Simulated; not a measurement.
**Co, simple cubic: geometry optimisation**

The calculation used DFT, r2SCAN, plane waves (500 eV) with PAW, scalar-relativistic. The PAW files were generated under PBE, with cores re-solved for the functional.

k-point mesh 14×14×14, Fermi-Dirac smearing 0.05 eV, starting moments 1.70 μB. Cell and atoms relax.

Starting structure:

```yaml
crystal:
  lattice:
    - [2.286848805, 0.0, 0.0]
    - [0.0, 2.286848805, 0.0]
    - [0.0, 0.0, 2.286848805]
  atoms:
    - { symbol: Co, position: [0.0, 0.0, 0.0], spin: 1.7 }
hamiltonian:
  xc: r2scan
  pseudopotentials:
    kind: paw
    paw:
      Co: "pseudopotentials/Co.paw"
basis:
  ecutwfc: 500
  fft_grid_basis: typed
kpoints:
  mp_grid: { grid: [14, 14, 14], shift: [0, 0, 0] }
magnetization:
  spin_polarized: true
scf:
  occupations: { method: fermi_dirac, width: 0.05 }
relax:
  max_steps: 60
  f_tol: 0.01
  cell: {}
```

Problem. What cell does the relaxation end in?

Solution. Pm-3m (spin ignored) with a = 2.327 Å; 12.60 Å³ per atom against 11.96 at the start (5.4 %).

Problem. How much energy does the relaxation gain?

Solution. 18.1 meV per atom.

Path of the relaxation (the plane waves are chosen anew near the end, which can shift the energy a little):

```json
{"step": "0", "E − E(final) (meV/atom)": "18.08", "V (Å³/atom)": "11.959", "P (GPa)": "9.50", "max force (eV/Å)": "0.000"}
{"step": "1", "E − E(final) (meV/atom)": "4.54", "V (Å³/atom)": "12.285", "P (GPa)": "4.30", "max force (eV/Å)": "0.000"}
{"step": "2", "E − E(final) (meV/atom)": "0.79", "V (Å³/atom)": "12.568", "P (GPa)": "0.37", "max force (eV/Å)": "0.000"}
{"step": "3", "E − E(final) (meV/atom)": "0.79", "V (Å³/atom)": "12.595", "P (GPa)": "0.02", "max force (eV/Å)": "0.000"}
{"step": "4", "E − E(final) (meV/atom)": "0.00", "V (Å³/atom)": "12.595", "P (GPa)": "0.07", "max force (eV/Å)": "0.000"}
{"step": "5", "E − E(final) (meV/atom)": "0.01", "V (Å³/atom)": "12.600", "P (GPa)": "0.00", "max force (eV/Å)": "0.000"}
{"step": "6", "E − E(final) (meV/atom)": "0.00", "V (Å³/atom)": "12.600", "P (GPa)": "0.00", "max force (eV/Å)": "0.000"}
```

Problem. Which magnetic state does it end in?

Solution. ferromagnetic, net 2.04 μB per atom; moments 2.09 μB.

Cost: the r2SCAN relaxation behind this took 76 s (wall time) on one thread of Intel Xeon Platinum 8259CL (Skylake/Cascade Lake). The command was `dft run input.yaml --threads 1 --pin off --max-ram 3584MiB --backend cpu --events-out ev --progress --plain --runs-dir out`. The host was shared with other jobs. The program was a development build.
